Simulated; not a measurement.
An input (plane waves, PAW) for EuS, relaxed from a wurtzite start to space group P6_3/mmc (read at 0.02 Å) that has something wrong with it:

```yaml
crystal:
  lattice:
    - [5.035938446679, 2.886750007951e-11, 0.0]
    - [-2.517969223364, 4.361250626704, 0.0]
    - [0.0, 0.0, 5.9426400645]
  atoms:
    - { symbol: Eu, position: [0.6666666666667, 0.3333333333333, 0.0625880517], spin: 7.0 }
    - { symbol: Eu, position: [0.3333333333333, 0.6666666666667, 0.5625880517], spin: 7.0 }
    - { symbol: S, position: [0.6666666666667, 0.3333333333333, 0.5626119483] }
    - { symbol: S, position: [0.3333333333333, 0.6666666666667, 0.0626119483] }
basis:
  ecutwfc: 420
  ecutrho_ratio: 4
kpoints:
  mp_grid: { grid: [6, 6, 4] }
hamiltonian:
  xc: pbe
  hubbard: { sites: [{ species: Eu, l: f, u_eff: 6.0 }] }
scf:
  occupations: { method: gaussian, width: 0.05 }
  max_iter: 80
output:
  forces: true
  stress: true
magnetization:
  spin_polarized: true
accuracy: 2.5
```

Launched as:
```sh
dft run input.yaml --threads 2 --pin off --max-ram 2662MiB --backend cpu --events-out ev --progress --plain --runs-dir out
```

Q: What is wrong with it?

A: A value of the wrong type. Against the sound input: accuracy: 2.5 (the cap on iterations is only a precaution).

What the program printed:

```
Error: YAML parse error: error: line 27 column 1: unknown variant `2.5`, expected one of low, medium, high
  --> <input>:27:1
   |
```

The input was refused before any iteration. It ran for 0.02 s on 2 threads of Intel(R) Xeon(R) Platinum 8488C (Sapphire Rapids), with other jobs on the host, peak memory 0.031 GiB. The run before the change (PBE+U (U_eff = 6 eV on Eu 4f), 420 eV, 6×6×4 mesh) gave:

| run | P (GPa) | gap on the mesh (eV) | cell moment (μB) | largest force component (eV/Å) |
| --- | --- | --- | --- | --- |
| sound | 0.0 | 1.29 | 14.00 | 0.000 |

The two runs also differ in their start: the sound one had the moments 7.54, 7.54, 0.00, 0.00 μB typed, and went on from the state of an earlier run.

This is a trial structure: such lanthanide and actinide compounds mostly take the rock-salt structure.

Of that run: The run wasn't fully tested for a lower electronic state. The moments were started parallel, and the real magnetic order may be another.
